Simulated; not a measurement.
**A sheet of W2CO2 under strain**

A free-standing layer, 5 atoms in a cell of 3.094 × 3.094 Å at 120° (terminated MXene, fcc type), 4.49 Å between its outer nuclei, built from a prototype, its stability not tested in these runs. The program: PBE+D3(BJ), PAW, 420 eV, 15×15×1 mesh. It is strained by x per cent equally along both axes, atoms relaxed; y is the tensile stress along x per length. The small cell can't ripple, as a free sheet would under compression.

| x (%) | y (N/m) | vacuum level over E_F (eV) |
| --- | --- | --- |
| -4.0 | ? | ? |
| -2.0 | -8.63 | 5.76 |
| 0.0 | 0.02 | 5.88 |
| 2.0 | 7.20 | 5.95 |
| 4.0 | 13.44 | 6.03 |
| 7.0 | 20.57 | 6.20 |

Fit y = c1 x + c2 x² to the other rows, give the stiffness, and predict the missing row.

Least squares on the rows shown. y = 3.9632 x − 0.14718 x². The stiffness C11 + C12 is 100 c1 = 396 N/m, and the parabola would peak at x = 13 %, far outside the rows, so that is no strength. At x = -4.0 the fit asked for gives -18.21 N/m. The run gave -13.78 N/m, so the fit is 4.43 N/m too low, 13 % of the span of the series, against an rms of 0.09 N/m on the fitted rows. The row lies outside the fitted range. With a term in x³ added, a fit to the same known rows predicts -18.68 N/m, no real gain.

In the withheld run the vacuum level lies 5.80 eV over E_F. Spin polarisation was left out, and a magnetic state may lie lower. Spin–orbit coupling is left out, which can shift energies with elements as heavy as these.

Wall times with 5 atoms in the input, where recorded: PBE+D3(BJ) relaxation (5 runs), 64 to 83 s each; PBE+D3(BJ) cell relaxation, 79 s. They ran on one thread (processor not recorded). This isn't a like-for-like benchmark. The program was a development build.
